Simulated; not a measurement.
Level of theory: DFT PBE, scalar-relativistic, plane waves, PAW. All cells share a 420 eV cutoff and Γ-centred k meshes spaced at most about 0.3 Å⁻¹ (about 0.25 or finer for metals, 2π included). No spin polarisation.

All energies are static (0 K, no zero-point motion).

Compare these two cells of ScSbSe3, each relaxed at this level.

A.

```
CELL_PARAMETERS angstrom
5.12692 0.00000 0.00000
0.00000 5.12692 0.00000
0.00000 0.00000 5.12692
ATOMIC_POSITIONS crystal
Sc 0.50000 0.50000 0.50000
Sb 0.00000 0.00000 0.00000
Se 0.00000 0.50000 0.50000
Se 0.50000 0.50000 0.00000
Se 0.50000 0.00000 0.50000
```

B.

```
CELL_PARAMETERS angstrom
5.21567 0.00000 0.00000
-2.60784 4.51690 0.00000
0.00000 0.00000 5.34058
ATOMIC_POSITIONS crystal
Sc 0.00000 0.00000 0.50000
Sb 0.33333 0.66667 0.50000
Se 0.66667 0.33333 0.27050
Se 0.66667 0.33333 0.72950
Se 0.00000 0.00000 0.00000
```

Question: Which is lower in energy, and by how much?

Answer: A is lower, by 170 meV/atom. A has the cubic perovskite type, space group Pm-3m (No. 221), 27.0 Å³/atom and no gap on its mesh; B has space group P-6m2 (No. 187), 25.2 Å³/atom and no gap. The shortest distance is 2.56 Å (Sc–Se) in A and 2.45 Å (Se–Se) in B. B holds Se–Se pairs (shortest 2.45 Å); in A the shortest Se–Se distance is 3.63 Å. The lower one is the more open, so pressure narrows the difference. In A, Sc has 6 Se at 2.56 Å; Sb is surrounded by 12 Se at 3.63 Å; around Se lie 2 Sc at 2.56 Å, 4 Sb at 3.63 Å and 8 Se at 3.63 Å. In B, around Sc lie 2 Se at 2.67 Å, 3 Sb at 3.01 Å and 6 Se at 3.25 Å; Sb is surrounded by 3 Sc at 3.01 Å and 6 Se at 3.25 Å; around Se on a site of symmetry 3m lie 1 Se at 2.45 Å, 1 Se at 2.89 Å, 3 Sb at 3.25 Å and 3 Sc at 3.25 Å; 1 more site not described. Both come from invented guesses. The lowest form computed isn't among them: it has space group P4mm (No. 99), 27.7 Å³/atom and lies 205 meV/atom below the best shown.

Spin–orbit coupling, which can matter for Sb, is left out. Cells relaxed within their symmetry can be saddle points. Some types were kept out of the candidates beforehand, so the set may lack a known form.
